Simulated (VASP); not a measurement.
**CdO in VASP: a PBE single point**

CdO in the zincblende structure, strained and with displaced atoms is computed at one geometry. Runs: PBE. The results are then set beside those of the unnamed code for the same cell. This is a trial cell built on a prototype, not taken from a measured structure, and it needn't be the compound's ground state.

The runs shown are made with VASP 6.6.1. PAW datasets, plane waves. Spin-unpolarised throughout. Whether this structure exists isn't addressed.

## 1. The cell

The symmetry is P1 (No. 1, triclinic); a = 3.544 Å, b = 3.559 Å, c = 3.644 Å, α = 62.2°, β = 62.0°, γ = 61.2° in the conventional setting, 16.90 Å³ an atom. Near Cd stand 4 O at 2.16–2.29 Å; near O stand 4 Cd at 2.16–2.29 Å.

As a file:

```cif
data_structure
_symmetry_space_group_name_H-M 'P 1'
_symmetry_Int_Tables_number 1
_cell_length_a 3.7192
_cell_length_b 3.7039
_cell_length_c 3.6441
_cell_angle_alpha 57.658
_cell_angle_beta 57.800
_cell_angle_gamma 58.340
_cell_volume 33.81
loop_
_atom_site_label
_atom_site_type_symbol
_atom_site_fract_x
_atom_site_fract_y
_atom_site_fract_z
_atom_site_occupancy
Cd1 Cd 0.99350 0.01030 0.99100 1
O1 O 0.24540 0.25710 0.24210 1
```

## 2. PBE

INCAR

```
ENCUT = 520.000000
SIGMA = 0.020000
EDIFF = 1.00e-07
GGA = PE
PREC = Accurate
IBRION = -1
ISIF = 2
ISMEAR = -1
NBANDS = 16
NELM = 120
NSW = 0
LASPH = .TRUE.
LCHARG = .FALSE.
LWAVE = .FALSE.
LREAL = .FALSE.
```

KPOINTS

```
KPOINTS created by Atomic Simulation Environment
0
Gamma
8 8 8
0 0 0
```

POSCAR

```
Cd O
 1.0000000000000000
     0.0597000000000000    2.6290000000000000    2.6301000000000001
     2.6179999999999999    0.0706000000000000    2.6192000000000002
     2.5754999999999999    2.5754999999999999    0.1131000000000000
 Cd  O
   1   1
Cartesian
  2.6385978500000000  5.1649591800000003  2.7520642099999999
  1.3112667300000000  1.2868364100000000  1.3462043700000002
```

Potentials: the recommended PBE PAW datasets, 18 valence electrons in the neutral cell.

On the command line:

```
> mpirun -np 1 vasp_std
```

Standard output, without the iteration lines:

```text
POSCAR found type information on POSCAR CdO
 POSCAR found :  2 types and       2 ions
 LDA part: xc-table for (Slater+PW92), standard interpolation
 POSCAR, INCAR and KPOINTS ok, starting setup
 FFT: planning ... GRIDC
 FFT: planning ... GRID_SOFT
 FFT: planning ... GRID
 WAVECAR not read
 entering main loop
```

OSZICAR:

```text
N       E                     dE             d eps       ncg     rms          rms(c)
DAV:   1     0.115330200630E+03    0.11533E+03   -0.10098E+04  8632   0.110E+03
DAV:   2    -0.584889198149E+01   -0.12118E+03   -0.11152E+03  9528   0.280E+02
DAV:   3    -0.970138047348E+01   -0.38525E+01   -0.38451E+01 10008   0.553E+01
DAV:   4    -0.971259367434E+01   -0.11213E-01   -0.11213E-01 10304   0.297E+00
DAV:   5    -0.971263850423E+01   -0.44830E-04   -0.44830E-04 10264   0.162E-01    0.111E+01
DAV:   6    -0.777434339381E+01    0.19383E+01   -0.60846E+00 11096   0.405E+01    0.867E+00
DAV:   7    -0.768540753532E+01    0.88936E-01   -0.92628E-01  8616   0.916E+00    0.442E+00
DAV:   8    -0.766615604913E+01    0.19251E-01   -0.14421E-01  8904   0.317E+00    0.697E-01
DAV:   9    -0.766285240545E+01    0.33036E-02   -0.94375E-03  9808   0.899E-01    0.132E-01
DAV:  10    -0.766312037142E+01   -0.26797E-03   -0.16606E-03  9520   0.414E-01    0.437E-02
DAV:  11    -0.766322144037E+01   -0.10107E-03   -0.19560E-04 10232   0.148E-01    0.365E-02
DAV:  12    -0.766321138086E+01    0.10060E-04   -0.48040E-05 10576   0.746E-02    0.157E-02
DAV:  13    -0.766321138407E+01   -0.32101E-08   -0.47228E-06  9240   0.219E-02    0.643E-03
DAV:  14    -0.766321117739E+01    0.20668E-06   -0.13942E-06 10576   0.100E-02    0.140E-03
DAV:  15    -0.766321112966E+01    0.47731E-07   -0.82154E-08  6896   0.294E-03
   1 F= -.76632111E+01 E0= -.76631506E+01  d E =-.121148E-03
```

Parts of OUTCAR:

```text
k-points           NKPTS =    260   k-points in BZ     NKDIM =    260   number of bands    NBANDS=     16

   NELECT =      18.0000    total number of electrons

   dimension x,y,z NGX =    28 NGY =   28 NGZ =   28
   dimension x,y,z NGXF=    56 NGYF=   56 NGZF=   56

  energy-cutoff  :      520.00
  volume of cell :       33.81
      direct lattice vectors                 reciprocal lattice vectors
     0.059700000  2.629000000  2.630100000    -0.199285958  0.190764368  0.194052639
     2.618000000  0.070600000  2.619200000     0.191557898 -0.200152747  0.195720910
     2.575500000  2.575500000  0.113100000     0.198174644  0.199033686 -0.203448762

 k-points in reciprocal lattice and weights: KPOINTS created by Atomic Simulation Env
   0.00000000  0.00000000  0.00000000       0.002
   0.12500000  0.00000000  0.00000000       0.004
   0.25000000  0.00000000  0.00000000       0.004
   0.37500000  0.00000000  0.00000000       0.004
   0.50000000  0.00000000  0.00000000       0.002
   0.00000000  0.12500000 -0.00000000       0.004
   0.12500000  0.12500000 -0.00000000       0.004
   0.25000000  0.12500000  0.00000000       0.004
[... 252 more k-points ...]

 E-fermi :   0.1980

 k-point     1 :       0.0000    0.0000    0.0000
  band No.  band energies     occupation
      1     -16.5493      2.00000
      2      -6.8317      2.00000
      3      -6.8124      2.00000
      4      -6.7940      2.00000
      5      -5.9881      2.00000
      6      -5.9870      2.00000
      7      -0.1775      2.00000
      8       0.0750      1.99576
      9       0.1488      1.84313
     10       0.2221      0.46233
     11      11.5381      0.00000
     12      12.3069      0.00000
     13      12.9157      0.00000
     14      16.8797      0.00000
     15      17.6067      0.00000
     16      17.7643      0.00000

 k-point     2 :       0.1250    0.0000    0.0000
  band No.  band energies     occupation
      1     -16.5114      2.00000
      2      -6.7899      2.00000
      3      -6.7626      2.00000
      4      -6.7472      2.00000
      5      -5.9951      2.00000
      6      -5.9896      2.00000
      7      -0.9884      2.00000
      8      -0.0082      1.99993
      9       0.1152      1.96877
     10       1.0259      0.00000
     11      10.8835      0.00000
     12      11.8608      0.00000
     13      12.8538      0.00000
     14      16.3255      0.00000
     15      16.8704      0.00000
     16      17.5143      0.00000

 k-point     3 :       0.2500    0.0000    0.0000
  band No.  band energies     occupation
      1     -16.4211      2.00000
      2      -6.6886      2.00000
      3      -6.6724      2.00000
      4      -6.5460      2.00000
      5      -5.9881      2.00000
      6      -5.9726      2.00000
      7      -2.0661      2.00000
      8      -0.2174      2.00000
      9      -0.1097      2.00000
     10       2.2323      0.00000
     11       8.9227      0.00000
     12      11.9396      0.00000
     13      12.7205      0.00000
     14      15.4265      0.00000
     15      16.5344      0.00000
     16      17.3995      0.00000

 k-point     4 :       0.3750    0.0000    0.0000
  band No.  band energies     occupation
      1     -16.3330      2.00000
      2      -6.6303      2.00000
      3      -6.6101      2.00000
      4      -6.1207      2.00000
      5      -5.9345      2.00000
      6      -5.9097      2.00000
      7      -3.1810      2.00000
      8      -0.4341      2.00000
      9      -0.3449      2.00000
     10       3.5293      0.00000
     11       7.2563      0.00000
     12      11.8557      0.00000
     13      12.4411      0.00000
     14      14.9132      0.00000
     15      17.0156      0.00000
     16      18.0270      0.00000

 k-point     5 :       0.5000    0.0000    0.0000
  band No.  band energies     occupation
      1     -16.2973      2.00000
      2      -6.6199      2.00000
      3      -6.5932      2.00000
      4      -5.9043      2.00000
      5      -5.8700      2.00000
      6      -5.7719      2.00000
      7      -3.7853      2.00000
      8      -0.5271      2.00000
      9      -0.4461      2.00000
     10       4.3148      0.00000
     11       6.3989      0.00000
     12      11.7729      0.00000
     13      12.3022      0.00000
     14      14.7595      0.00000
     15      17.4678      0.00000
     16      18.4963      0.00000

 k-point     6 :       0.0000    0.1250   -0.0000
  band No.  band energies     occupation
      1     -16.5110      2.00000
      2      -6.7867      2.00000
      3      -6.7711      2.00000
      4      -6.7417      2.00000
      5      -5.9949      2.00000
      6      -5.9909      2.00000
      7      -0.9776      2.00000
      8      -0.0083      1.99993
      9       0.1102      1.97559
     10       1.0272      0.00000
     11      10.9693      0.00000
     12      11.8029      0.00000
     13      12.7948      0.00000
     14      16.2945      0.00000
     15      16.8520      0.00000
     16      17.4568      0.00000

 k-point     7 :       0.1250    0.1250   -0.0000
  band No.  band energies     occupation
      1     -16.4988      2.00000
      2      -6.8023      2.00000
      3      -6.7262      2.00000
      4      -6.7218      2.00000
      5      -6.0276      2.00000
      6      -5.9666      2.00000
      7      -1.0050      2.00000
      8      -0.0854      2.00000
      9      -0.0701      2.00000
     10       1.2650      0.00000
     11      10.9399      0.00000
     12      12.0785      0.00000
     13      12.2235      0.00000
     14      14.7708      0.00000
     15      18.2609      0.00000
     16      18.8195      0.00000

 k-point     8 :       0.2500    0.1250    0.0000
  band No.  band energies     occupation
      1     -16.4267      2.00000
      2      -6.7218      2.00000
      3      -6.6355      2.00000
      4      -6.5806      2.00000
      5      -6.0452      2.00000
      6      -5.9434      2.00000
      7      -1.7370      2.00000
      8      -0.3690      2.00000
      9      -0.2539      2.00000
     10       2.2094      0.00000
     11       9.6351      0.00000
     12      11.5536      0.00000
     13      12.1611      0.00000
     14      14.3406      0.00000
     15      18.0125      0.00000
     16      18.6410      0.00000

[... the tables of k-points 9 to 260 left out ...]

  Total        0.3414330      0.3314267      0.3355547     -0.0033095     -0.7251916     -0.6854837
  in kB       16.1799394     15.7057612     15.9013799     -0.1568302    -34.3656234    -32.4839290
  external PRESSURE =      15.9290268 kB  Pullay stress =       0.0000000 kB

 POSITION                                       TOTAL-FORCE (eV/Angst)
 -----------------------------------------------------------------------------------
      2.63860      5.16496      2.75206         0.319350      0.326921     -0.046309
      1.31127      1.28684      1.34620        -0.319350     -0.326921      0.046309
 -----------------------------------------------------------------------------------
    total drift:                                0.000062      0.000048     -0.000111

  FREE ENERGIE OF THE ION-ELECTRON SYSTEM (eV)
  ---------------------------------------------------
  free  energy   TOTEN  =        -7.6632111297 eV

  energy  without entropy=       -7.6630899813  energy(sigma->0) =       -7.66315056
```

Hardware: 1 MPI rank of Intel Xeon Platinum 8488C, shared host.

Gap with PBE: 0.07 eV, direct (Γ) among the points of the k mesh. The pressure is 1.59 GPa, and the largest force is 0.459 eV/Å, on atom 1 (Cd).

## 3. What came out

```
level  gap (eV)  pressure (GPa)  largest force (eV/Å)  unnamed: gap (eV)  unnamed: pressure (GPa)  unnamed: force (eV/Å)
  PBE     0.07*            1.59                 0.459              0.07                    0.49                 0.411
```

A star marks a gap among the mesh's points alone.

Forces up to 0.46 eV/Å (PBE) show atoms off their equilibrium places at that level. Each program uses its own PAW datasets and cutoff. VASP's cell holds 18 valence electrons and the unnamed code's 26.

Run time: the PBE single point behind this (2 atoms in its input) needed 1.9 min of wall time on one MPI rank of Intel Xeon Platinum 8488C. The machine was shared with other jobs.
